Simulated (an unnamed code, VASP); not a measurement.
**CaF2: VASP beside the unnamed code**

```
Ca F
1.0
     0.00000    2.84089    2.71959
     2.84089    0.00000    2.71959
     2.84089    2.84089    0.00000
Ca F
1 2
Direct
  0.00000 0.00000 0.00000
  0.25000 0.25000 0.25000
  0.75000 0.75000 0.75000
```

Change from the starting cell: biaxial_xy strain +4.5%.

Alike in both runs: task single point; functional PBE; k mesh 8 × 8 × 8; occupations fermi-dirac, width 0.02 eV; no spin polarisation.

|  | VASP | unnamed code |
| --- | --- | --- |
| version | VASP 6.6.1 | unnamed code |
| potentials or method | VASP PAW PBE potentials, release 64 (Ca_sv, F) | plane waves, PAW |
| plane-wave cutoff (eV) | 520 | 420 |
| valence electrons in the cell | 24 | 24 |

|  | VASP | unnamed code | unnamed code less VASP |
| --- | --- | --- | --- |
| gap on the k mesh at the Fermi level (eV) | 6.66 | 6.68 | +0.020 |
| pressure (GPa) | -3.1 | -3.3 | -0.20 |
| largest component of the traceless stress (GPa) | 3.12 | 3.15 | +0.029 |

A k mesh can miss the band edges.

Run times:

- unnamed code: 0.66 s of wall time on 4 threads (processor not recorded), started by `dft run input.yaml --threads 4 --pin off --max-ram 3686MiB --backend cpu --events-out ev --progress --plain --runs-dir out`.

Each run was timed once on a shared host, so it is rough. A time includes anything else that the run computed. The unnamed code was a development build. These times show the scale of the cost.
